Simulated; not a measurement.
# Coordination and ¹⁸¹Ta quadrupole coupling in Ta5N6

Cell: a structure deposited in the COD whose atoms were relaxed with PBE, the cell held.

Space group P6_3/mcm (No. 193); a = 5.1760, c = 10.3530 Å, γ = 120.00°.

```
site  Wyckoff  site symmetry       x       y       z
 Ta1       4d            3.2  0.3333  0.6667  0.0000
 Ta5       6g            m2m  0.3248  0.0000  0.2500
   N      12k            ..m  0.3377  0.0000  0.6215
```

One atom of each set is listed.

Method: Kohn–Sham DFT, r2SCAN, plane waves and PAW (field gradients read without the response of the frozen cores, which leaves them typically 4 to 6 % off), scalar-relativistic, 500 eV cutoff, Γ-centred 8×8×4 k-points, Fermi–Dirac smearing 0.05 eV.

Q(¹⁸¹Ta) = 3170 mb.

Q: Order the Ta environments from the weakest to the strongest quadrupole coupling.
A. Ta5: 6 N at 2.17–2.20 Å
B. Ta1: 6 N at 2.13 Å

A: B (106 MHz, η = 0.00), A (570 MHz, η = 0.09).

An axis of threefold or higher order runs through Ta1, so V_zz lies along it and η is zero.

The largest force is 0.3 eV/Å, so the atoms aren't at the calculated equilibrium and relaxing them would move these values. With no gap above 0.1 eV, as in a metal, the gradients converge slowly in k; expect changes of a tenth or more on a denser mesh. Without spin–orbit coupling the gradients at and beside Ta can be off by some per cent, at some sites by more.

The run behind this (22 atoms in its input) needed 2 min of wall time on one thread of Intel Xeon Platinum 8259CL (Skylake/Cascade Lake), with a peak memory of 1.5 GiB. Command: `dft run input.yaml --threads 1 --pin off --max-ram 3072MiB --backend cpu --events-out ev --progress --plain --runs-dir out`. The host was shared, and the program was a development build.
